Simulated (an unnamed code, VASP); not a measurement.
# ZnO (ZnO (10-10), 6 units): VASP beside the unnamed code, part 2 of 2

Wanted: the spread between two codes on one cell, functional and k mesh. The cell is taken from a series of runs on this material, whose earlier steps may have relaxed, scaled, displaced or heated it; both programs get it as it stands.

VASP 6.6.1 and the unnamed code.

So far: The starting structure; VASP: single point, PBE.

### 3. The unnamed code: single point, PBE

Level of this step: the unnamed code beside VASP: Kohn-Sham DFT, plane waves, PBE (unnamed code).

The unnamed code runs on its default PAW (the set named soft_2) files.

The same cell, functional and mesh now go to the unnamed code, which takes its cutoff from its data sets.

Contents of input.yaml:

```yaml
crystal:
  lattice:
    - [3.25, 0.0, 0.0]
    - [0.0, 5.21, 0.0]
    - [0.0, 0.0, 33.0111069989]
  atoms:
    - { symbol: Zn, position: [0.0, 0.035041223, 0.2776758425] }
    - { symbol: O, position: [0.0, 0.3854935209, 0.2669674855] }
    - { symbol: Zn, position: [0.5, 0.4972559607, 0.2932261816] }
    - { symbol: O, position: [0.5, 0.8783658232, 0.2976498357] }
    - { symbol: Zn, position: [0.5, -0.000568821, 0.3566160807] }
    - { symbol: O, position: [0.5, 0.3797888184, 0.3535925853] }
    - { symbol: Zn, position: [0.0, 0.4926627056, 0.3830143586] }
    - { symbol: O, position: [0.0, 0.8774032686, 0.3847434598] }
    - { symbol: Zn, position: [0.0, -0.0045571159, 0.4423581864] }
    - { symbol: O, position: [0.0, 0.3785625027, 0.441062285] }
    - { symbol: Zn, position: [0.5, 0.4944036401, 0.4706756684] }
    - { symbol: O, position: [0.5, 0.8781484631, 0.4717197594] }
    - { symbol: Zn, position: [0.5, -0.0055963601, 0.5293243321] }
    - { symbol: O, position: [0.5, 0.3781484629, 0.5282802412] }
    - { symbol: Zn, position: [0.0, 0.4954428845, 0.5576418141] }
    - { symbol: O, position: [0.0, 0.8785625028, 0.5589377155] }
    - { symbol: Zn, position: [0.0, -0.007337292, 0.6169856418] }
    - { symbol: O, position: [0.0, 0.3774032699, 0.6152565405] }
    - { symbol: Zn, position: [0.5, 0.4994311823, 0.6433839191] }
    - { symbol: O, position: [0.5, 0.8797888202, 0.6464074142] }
    - { symbol: Zn, position: [0.5, -0.0027440359, 0.7067738179] }
    - { symbol: O, position: [0.5, 0.3783658262, 0.7023501638] }
    - { symbol: Zn, position: [0.0, 0.5350412258, 0.7223241572] }
    - { symbol: O, position: [0.0, 0.885493524, 0.7330325137] }
kpoints:
  mp_grid: { grid: [8, 6, 1] }
hamiltonian:
  xc: pbe
scf:
  occupations: { method: fixed }
  convergence: { dr2_threshold: 1.0e-09 }
efield:
  axis: 3
  dipole_correction: true
  ramp_position: 0.97
  ramp_width: 0.06
output:
  eigenvalues: true
  dos: { projected: true, e_range: [-7, 7] }
  write_potential: true
  write_density: true
  volumetric_format: npy
checkpoint:
  write: end6.run
  compress: false
  write_wavefunctions: false
```

Command:

```
> dft run input.yaml --threads 8 --pin off --max-ram 12288MiB --backend cpu --events-out ev --progress --plain --runs-dir out
```

Numbers of over 12 decimals in the logs are rounded to 6 here.

Output:

```text
Engine: dft, aarch64-unknown-linux-gnu
Pseudopotentials: kind: paw
Pseudopotential: Zn, paw, valence charge 12, recommended cutoff 420 eV (normal), Zn.paw
Pseudopotential: O, paw, valence charge 6, recommended cutoff 420 eV (normal), O.paw
Functional definition: PBE
  parameter kappa = 0.804
  parameter beta = 0.066725
  exchange = pbe_x(kappa = kappa, mu = beta*pi^2/3)
  correlation = pbe_c(beta = beta)
Crystal: 24 atoms, lattice volume = 558.961 Å³
Basis set: ecut = 420 eV, 10977 PW (Γ)
Bands: 132, of which v1, the nominal top of the filled ones, is band 108 counted from 1 (107 counted from 0)
Symmetry: 2 space group operations
k-points: 20 of 48 (time reversal used)
Non-local potential: Zn, projectors of the file, l = 0: 2, l = 1: 2, l = 2: 3, l = 3: 1
Non-local potential: O, projectors of the file, l = 0: 2, l = 1: 2, l = 2: 1
PAW form: soft (Blöchl's): semilocal exchange-correlation on the pseudo side does not see the compensation charge
PAW one-centre angular grid: Zn, 590 points (default); XC on 64 Gauss nodes
PAW one-centre angular grid: O, 110 points (default); XC on 64 Gauss nodes
Initial density: superposition of atomic densities (neutral atoms: chi_scale 0, normalization atom), corrected by the library's trained network
Initial wavefunctions: pseudopotential atomic-orbital guess
Functional: x = pbe(κ = 0.804, μ = 0.219515), c = pbe(β = 0.066725)
SCF iter   1: F=—  HF=-46640.209130 eV  |F-HF|=—  |Δ(HF+E_count)|=         —  Δρ=1.42e-3  dr2=3.47e-2  ethr=1.77e-3  p=0.000 e·Å  D=1.57e-9 V/Å  ΔV_dip=-0.00 eV  dr2_dipole=2.67e-8  V_vac-E_F(+/−)=5.59/5.59 eV  ⟨swp⟩=5.2  Hψ=10099  notcnv=0  defer=429
efield: sawtooth ramp at fractional position 0.9700 (set: `efield.ramp_position`, or a place that a band, a saddle search or an elastic batch's reference lends), width 0.0600; the density the first Hamiltonian is built on has a dipole p = 0.000 e·Å; the dipole correction subtracts the counter field D = 1.57e-9 V/Å, which shifts the + side's vacuum level by -0.00 eV against the − side's; the planar-averaged density in the ramp window peaks in size at 4.0e-6 e/Å³
preconditioner: auto → Resta (q_TF=auto, 2.328 Å⁻¹)  ε∞=4.7  [insulator: Δε(μ)=0.850 eV  Ē_g=11.999 eV  n_scr=112 (ndim 8)  ℏωp=23.1 eV  f_vac=0.471  ε∞_Penn≈4.7  vacuum switching on, ρ_ref=1.0e-2 e/Å³]
SCF iter   2: F=—  HF=-46640.207870 eV  |F-HF|=—  |Δ(HF+E_count)|=   1.26e-3  Δρ=6.03e-4  dr2=6.14e-3  ethr=1.60e-5  p=0.000 e·Å  D=1.45e-5 V/Å  ΔV_dip=-0.00 eV  dr2_dipole=7.00e-9  V_vac-E_F(+/−)=5.67/5.67 eV  ⟨swp⟩=2.7  Hψ=5062  notcnv=0  defer=440
density mixer auto → msr1: gapped (density of states about μ 0.13 of a free-electron gas's, 112 screened modes)
SCF iter   3: F=—  HF=-46640.207915 eV  |F-HF|=—  |Δ(HF+E_count)|=   4.47e-5  Δρ=4.89e-4  dr2=1.71e-3  ethr=2.84e-6  p=0.000 e·Å  D=2.42e-6 V/Å  ΔV_dip=-0.00 eV  dr2_dipole=5.22e-10  V_vac-E_F(+/−)=5.75/5.75 eV  ⟨swp⟩=2.1  Hψ=4236  notcnv=0  defer=440
SCF iter   4: F=—  HF=-46640.207659 eV  |F-HF|=—  |Δ(HF+E_count)|=   2.57e-4  Δρ=1.51e-4  dr2=1.40e-4  ethr=7.92e-7  p=-0.000 e·Å  D=-2.10e-6 V/Å  ΔV_dip=0.00 eV  dr2_dipole=2.62e-10  V_vac-E_F(+/−)=5.77/5.77 eV  ⟨swp⟩=2.0  Hψ=4230  notcnv=0  defer=440
SCF iter   5: F=—  HF=-46640.207676 eV  |F-HF|=—  |Δ(HF+E_count)|=   1.73e-5  Δρ=1.20e-4  dr2=7.80e-5  ethr=6.48e-8  p=0.000 e·Å  D=2.66e-6 V/Å  ΔV_dip=-0.00 eV  dr2_dipole=4.02e-10  V_vac-E_F(+/−)=5.78/5.78 eV  ⟨swp⟩=2.0  Hψ=4430  notcnv=0  defer=437
SCF iter   6: F=—  HF=-46640.207664 eV  |F-HF|=—  |Δ(HF+E_count)|=   1.22e-5  Δρ=2.73e-5  dr2=5.10e-6  ethr=3.61e-8  p=0.000 e·Å  D=1.46e-6 V/Å  ΔV_dip=-0.00 eV  dr2_dipole=6.58e-11  V_vac-E_F(+/−)=5.79/5.79 eV  ⟨swp⟩=2.0  Hψ=4426  notcnv=0  defer=421
SCF iter   7: F=—  HF=-46640.207643 eV  |F-HF|=—  |Δ(HF+E_count)|=   2.04e-5  Δρ=1.36e-5  dr2=8.87e-7  ethr=2.36e-9  p=0.000 e·Å  D=1.20e-8 V/Å  ΔV_dip=-0.00 eV  dr2_dipole=3.94e-18  V_vac-E_F(+/−)=5.79/5.79 eV  ⟨swp⟩=2.0  Hψ=4561  notcnv=0  defer=401
SCF iter   8: F=—  HF=-46640.207643 eV  |F-HF|=—  |Δ(HF+E_count)|=   8.20e-8  Δρ=7.68e-6  dr2=3.09e-7  ethr=4.11e-10  p=-0.000 e·Å  D=-2.57e-8 V/Å  ΔV_dip=0.00 eV  dr2_dipole=7.78e-13  V_vac-E_F(+/−)=5.79/5.79 eV  ⟨swp⟩=2.0  Hψ=4449  notcnv=0  defer=401
SCF iter   9: F=—  HF=-46640.207643 eV  |F-HF|=—  |Δ(HF+E_count)|=   1.22e-8  Δρ=3.19e-6  dr2=5.39e-8  ethr=1.43e-10  p=0.000 e·Å  D=3.39e-7 V/Å  ΔV_dip=-0.00 eV  dr2_dipole=3.39e-12  V_vac-E_F(+/−)=5.79/5.79 eV  ⟨swp⟩=2.0  Hψ=4195  notcnv=0  defer=401
SCF iter  10: F=—  HF=-46640.207643 eV  |F-HF|=—  |Δ(HF+E_count)|=   1.34e-8  Δρ=2.00e-6  dr2=1.96e-8  ethr=2.49e-11  p=0.000 e·Å  D=5.88e-8 V/Å  ΔV_dip=-0.00 eV  dr2_dipole=1.70e-14  V_vac-E_F(+/−)=5.79/5.79 eV  ⟨swp⟩=2.0  Hψ=4388  notcnv=0  defer=401
SCF iter  11: F=-46640.207643 eV  HF=-46640.207643 eV  |F-HF|=1.38e-10  |Δ(HF+E_count)|=   3.82e-9  Δρ=3.58e-7  dr2=7.82e-10  ethr=1.00e-12  p=0.000 e·Å  D=6.76e-8 V/Å  ΔV_dip=-0.00 eV  dr2_dipole=1.54e-13  V_vac-E_F(+/−)=5.79/5.79 eV  ⟨swp⟩=15.3  Hψ=16424  notcnv=0
SCF 1 converged in 11 iterations: F = -46640.207643 eV  dr2 = 7.82e-10
  greatest PAW one-centre occupation: 0.988 electrons in one spin orbital (limit 2), on the Zn atom at site 22 (counted from 0), in its partial waves of l = 2
WARN: The output density's exchange-correlation potential varies sharply where the density is thin. Do not read a vacuum level from v_tot or v_xc, or from such a field of the output density. On a cell that repeats whose density bears no net charge and no dipole along the vacuum's axis use v_es (v_loc + v_h of the components); under efield.dipole_correction with no amplitude use v_es + v_field, which holds any externa [...]
SCF converged after 11 iterations
Free energy (F): -46640.207643 eV
Harris-Foulkes:  -46640.207643 eV  (|F-HF|=1.38e-10)
Internal energy: -46640.207643 eV  (E = F + TS)
E sigma→0 (E₀):  -46640.207643 eV
Fermi energy:    0.954072 eV
Dipole field:    D = -0.000000 V/Å  (p = -0.000001 e·Å, saw-weighted, corrected)
Work function:   Φ+ = 5.7894 eV   Φ− = 5.7894 eV
Levels:          The Fermi level and band energies are counted from a zero that moves with the ramp; work functions are not
--- Per-component energies (eV) ---
  E_band       = -996.826435
  E_kinetic    = 3663.318754
  E_local      = -347482.255655  (includes V_loc(G=0)·N_el)
  E_nonlocal   = 8007.422213
  E_hartree    = 170910.146106
  E_xc         = -2517.551736
  E_vxc        = -1735.849044  (∫ρ·V_xc dr)
  E_paw        = -23878.551836  (= ΣΔE_a)
  E_vpaw       = -5269.780011  (= ΣTr[D̂ρ^β])
  E_aug_tail   = 0.024819  (compensation charges beyond the density's cutoff)
  E_efield     = 0.000000  (sawtooth field / dipole correction)
  E_vefield    = 0.000000  (∫n·V_field dr)
  E_ewald      = 144657.239692
  E_smearing   = -0.000000  (= −TS)
  E_closure    = -0.000000  (closes the sum)
  Σ components = -46640.207643   (vs F -46640.207643, Δ=0.00e0)
--- Band table (eV; the first three rows and the last of 20) ---
  k-point 0: bands = [... 104 lower, 0.6383, 0.6383, 0.9481, 0.9541, 1.7306, 2.2972, 3.0384, 3.8662, ... 20 higher]
  k-point 1: bands = [... 104 lower, 0.5746, 0.5864, 0.8822, 0.8897, 2.2650, 2.6749, 3.2936, 4.0270, ... 20 higher]
  k-point 2: bands = [... 104 lower, 0.5673, 0.5709, 0.7252, 0.7352, 3.2060, 3.4863, 3.9427, 4.4916, ... 20 higher]
  k-point 19: bands = [... 104 lower, -0.4816, -0.4816, -0.0541, -0.0541, 6.0248, 6.0248, 6.5216, 6.5216, ... 20 higher]
```

Wall time 38 s (8 threads of Arm Neoverse V2, shared host); peak memory 3.5 GiB.

### 4. Side by side

Known differences besides the potentials themselves: fixed occupations in the unnamed code, narrow Gaussian smearing in VASP; the cutoff is 420 eV in the unnamed code and 520 eV in VASP. Total energies have different zeros and are not compared.

The two programs side by side:

| quantity | unnamed code | VASP | difference |
| --- | --- | --- | --- |
| gap on the k mesh (eV) | 0.777 | 0.761 | +0.016 |

A gap on the mesh is an upper bound, since the band edges may lie between its points. Where the cell holds vacuum, a pressure given here is an average over it and none of the material.

### 5. Summary of results

- difference in gap on the k mesh (single point, PBE): 0.016 eV

**Reading.** The difference in gap on the k mesh is 0.016 eV (single point, PBE), within the 0.08 eV picked in this series as the mark of a large difference. Such differences can come from data sets, numerical settings and the points named under the comparisons, not from the functional's error against experiment.

[Lines on the potential files, build, host, timing and source positions are cut from VASP's logs without a mark.]

[Logs are printed without paths, hosts, clocks, repeated set-up lines and the standing remarks that a program may print on its own settings, such as how far it seeks lower states.]

[Hosts, paths, dates, database ids (printed as entryN), source tags and the programs' standing remarks are cut or masked in the printed files.]

[VASP runs that did not converge can be left out without a line of their own.]
